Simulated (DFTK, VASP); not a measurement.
Given: the input of a run of DFTK 0.8.2 on TiSe. The cell comes from a database or a generator and needn't be the stable form of this composition.

run.jl

```julia
using DFTK
using PseudoPotentialData
using Unitful, UnitfulAtomic
using LinearAlgebra, Printf
include("save.jl")
disable_threading()

# lattice vectors are the columns
lattice = austrip(1u"Å") * [           0.0     3.10300365     3.10300365;
               3.10300365            0.0     3.10300365;
               3.10300365     3.10300365            0.0]
symbols   = [:Ti, :Se]
positions = [[0.0, 0.0, 0.0],
             [0.25, 0.25, 0.25]]
pseudopotentials = PseudoFamily("dojo.nc.sr.pbe.v0_4_1.standard.upf")
elements = Dict(s => ElementPsp(s, pseudopotentials) for s in unique(symbols))
atoms    = [elements[s] for s in symbols]

build_model(lattice, positions; symmetries=true) =
    model_DFT(lattice, atoms, positions;
              functionals=PBE(),
              temperature=austrip(0.05u"eV"),
              smearing=Smearing.FermiDirac(),
              symmetries)
Ecut  = 43.0  # hartree
kgrid = [8, 8, 8]
tol   = 1e-6
to_GPa = ustrip(uconvert(u"GPa", 1u"hartree/bohr^3"))

model = build_model(lattice, positions)
basis = PlaneWaveBasis(model; Ecut, kgrid)
display(basis)
scfres = self_consistent_field(basis;
                               tol,
                               nbandsalg=AdaptiveBands(model; n_bands_converge=19))
display(scfres.energies)
@printf "Fermi level: %.6f eV\n" ustrip(auconvert(u"eV", something(scfres.εF, NaN)))
forces = compute_forces_cart(scfres)
println("Forces (eV/Å)")
for (s, f) in zip(symbols, forces)
    @printf "%-3s %12.6f %12.6f %12.6f\n" s ustrip.(auconvert.(u"eV/Å", f))...
end
stress = compute_stresses_cart(scfres)
println("Stress (GPa)")
display(round.(stress * to_GPa; digits=4))
println("Levels at the first k-point (eV): ", round.(ustrip.(auconvert.(u"eV", scfres.eigenvalues[1][1:scfres.n_bands_converge])); digits=4))
save_scf!(scfres; forces, stress)
```

Potentials or basis: dojo.nc.sr.pbe.v0_4_1.standard.upf (PBE).

The run is started by

```console
$ julia --threads=1 run.jl  # save.jl only writes the numbers to a file and isn't shown; printed stress counts tension as positive; times include loading and compiling
```

Set up the same calculation for VASP 6.6.1. Potentials or basis there: PBE PAW files Se, Ti_sv, 520 eV.

As run (cutoffs and basis follow the program's own potentials, and thresholds, step limits or extra output files can differ):

Contents of INCAR:

```
ALGO = Normal ; EDIFF = 1E-7
ENCUT = 520 ; GGA = PE
ISIF = 2 ; ISMEAR = -1
LASPH = True ; LCHARG = False
LREAL = False ; LWAVE = False
NBANDS = 16 ; NELM = 100
PREC = Accurate ; SIGMA = 0.05
```

Contents of KPOINTS:

```
k-points
0
Gamma
  8 8 8
```

Contents of POSCAR:

```
TiSe
1.0
    0.0000000000      3.1030036500      3.1030036500
    3.1030036500      0.0000000000      3.1030036500
    3.1030036500      3.1030036500      0.0000000000
Ti Se
1 1
Direct
    0.0000000000      0.0000000000      0.0000000000
    0.2500000000      0.2500000000      0.2500000000
```

Potentials or basis: VASP PAW PBE potentials, release 64 (Ti_sv, Se).

The run is started by

```sh
$ cat potpaw_PBE.64/Ti_sv/POTCAR potpaw_PBE.64/Se/POTCAR > POTCAR
$ mpirun -np 1 vasp_std > vasp.out
```

Both were run:

|  | DFTK | VASP |
| --- | --- | --- |
| Pressure | -9.9 GPa | -9.8 GPa |

The potentials hold 28 and 18 valence electrons a cell.

Pressure is positive in compression.

Wall times: PBE single point in DFTK, 4.1 min on one thread of Intel Xeon 6975P-C (Granite Rapids). The hosts were shared with other jobs, which can slow a run.
